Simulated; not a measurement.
Input

```yaml
crystal:
  lattice:
    - [2.4706862474, 0.0, 0.0]
    - [-1.2353431237, 2.139677055, 0.0]
    - [0.0, 0.0, 3.9046267572]
  atoms:
    - { symbol: Fe, position: [0.3333333333, 0.6666666667, 0.25] }
    - { symbol: Fe, position: [0.6666666667, 0.3333333333, 0.75] }
hamiltonian:
  xc: lda
  pseudopotentials:
    kind: paw
    paw:
      Fe: "pseudopotentials/Fe.paw"
basis:
  ecutwfc: 420
  fft_grid_basis: typed
kpoints:
  mp_grid: { grid: [17, 17, 9], shift: [0, 0, 0] }
magnetization:
  spin_polarized: false
scf:
  occupations: { method: fermi_dirac, width: 0.1 }
  lower_state_search: "off"
output:
  stress: true
```

and its output:

```
Warning: the record states the generating functional pbe (its physics header spells it `PBE`), which answers neither for hamiltonian.xc's functional nor for the lda family's — results may be inconsistent (PPs are generated against a specific XC)
Engine: dft, aarch64-unknown-linux-gnu
Pseudopotentials: kind: paw
Pseudopotential: Fe, paw, valence charge 16, recommended cutoff 420 eV (normal) 
Functional definition: SPW92
  exchange = slater_x
  correlation = pw_c
Crystal: 2 atoms, lattice volume = 20.642 Å³
Basis set: ecut = 420 eV, 391 PW (Γ)
Bands: 20, of which v1, the nominal top of the filled ones, is band 16 counted from 1 (15 counted from 0)
Symmetry: 24 space group operations
Space group: P63/mmc (ITA 194), of the structure as read, at distance tolerance 2.7e-5 Å
k-points: 165 of 2601
Non-local potential: Fe, projectors of the file, l = 0: 3, l = 1: 2, l = 2: 3, l = 3: 1
PAW form: soft (Blöchl's): semilocal exchange-correlation on the pseudo side does not see the compensation charge
PAW frozen core: Fe, regenerated for the run's functional, and the local potential with it (the file was generated under x = pbe(κ = 0.804, μ = 0.2195149727645171), c = pbe(β = 0.06672455060314922))
PAW one-centre angular grid: Fe, 590 points (default); XC on 64 Gauss nodes
Initial density: superposition of atomic densities (neutral atoms: chi_scale 0, normalization atom), corrected by the library's trained network
Initial wavefunctions: pseudopotential atomic-orbital guess
Functional: x = slater, c = lda
SCF iter   1: F=—  HF=-8840.130309 eV  |F-HF|=—  |Δ(HF+E_count)|=         —  Δρ=1.77e-2  dr2=2.81e-2  ethr=1.77e-3  ⟨swp⟩=4.8  Hψ=26821  notcnv=0  defer=93
automatic band count: the SCF goes on with 24 bands, as 20 were too few: the levels above may hold too much charge
SCF iter   2: F=—  HF=-8840.125523 eV  |F-HF|=—  |Δ(HF+E_count)|=   4.79e-3  Δρ=7.27e-3  dr2=4.41e-3  ethr=8.77e-5  ⟨swp⟩=2.5  Hψ=6664  notcnv=0  defer=120
SCF iter   3: F=—  HF=-8840.124830 eV  |F-HF|=—  |Δ(HF+E_count)|=   6.93e-4  Δρ=8.52e-4  dr2=4.89e-5  ethr=1.38e-5  ⟨swp⟩=2.6  Hψ=6216  notcnv=0  defer=120
SCF iter   4: F=—  HF=-8840.124816 eV  |F-HF|=—  |Δ(HF+E_count)|=   1.40e-5  Δρ=9.47e-5  dr2=8.20e-7  ethr=1.53e-7  ⟨swp⟩=2.1  Hψ=6418  notcnv=0  defer=120
iter 5 did not close the SCF: its close was put off for the readings that it lacked (scf_convergence_deferred on its scf_iter line)
SCF iter   5: F=-8840.124816 eV  HF=-8840.124817 eV  |F-HF|=9.41e-8  |Δ(HF+E_count)|=   4.22e-7  Δρ=4.16e-5  dr2=9.20e-8  ethr=2.56e-9  ⟨swp⟩=2.0  Hψ=5108  notcnv=0  defer=120
SCF iter   6: F=-8840.124817 eV  HF=-8840.124817 eV  |F-HF|=1.36e-9  |Δ(HF+E_count)|=   4.62e-8  Δρ=3.54e-6  dr2=7.03e-10  ethr=2.88e-10  ⟨swp⟩=3.0  Hψ=13653  notcnv=0
SCF 1 converged in 6 iterations: F = -8840.124817 eV  dr2 = 7.03e-10
SCF converged after 6 iterations
Free energy (F): -8840.124817 eV
Harris-Foulkes:  -8840.124817 eV  (|F-HF|=1.36e-9)
Internal energy: -8840.037602 eV  (E = F + TS)
E sigma→0 (E₀):  -8840.081209 eV
Entropy (-TS):   -0.087214 eV (-43.607 meV/atom)
Fermi energy:    20.366917 eV
--- Per-component energies (eV) ---
  E_band       = -367.677946
  E_kinetic    = 710.163484
  E_local      = -3890.996550  (includes V_loc(G=0)·N_el)
  E_nonlocal   = 435.104596
  E_hartree    = 1637.407879
  E_xc         = -237.434880
  E_vxc        = -307.325775  (∫ρ·V_xc dr)
  E_paw        = -2605.864920  (= ΣΔE_a)
  E_vpaw       = -589.442430  (= ΣTr[D̂ρ^β])
  E_aug_tail   = 0.001724  (compensation charges beyond the density's cutoff)
  E_ewald      = -4889.222007
  E_core_change = 0.803071  (= ΣΔE_core)
  E_smearing   = -0.087214  (= −TS)
  E_closure    = -0.000000  (closes the sum)
  Σ components = -8840.124817   (vs F -8840.124817, Δ=0.00e0)
--- Stress (GPa, compression-positive) ---
      -22.189368       0.000000       0.000000
        0.000000     -22.189368       0.000000
        0.000000       0.000000     -22.879204
  P = ⅓ Tr σ = -22.4193 GPa (-224.193 kbar)
```

Run time: the run behind this (2 atoms in its input) took 1.8 s (wall time) on 2 threads of Arm Neoverse V2. The host was shared, and the program was a development build.
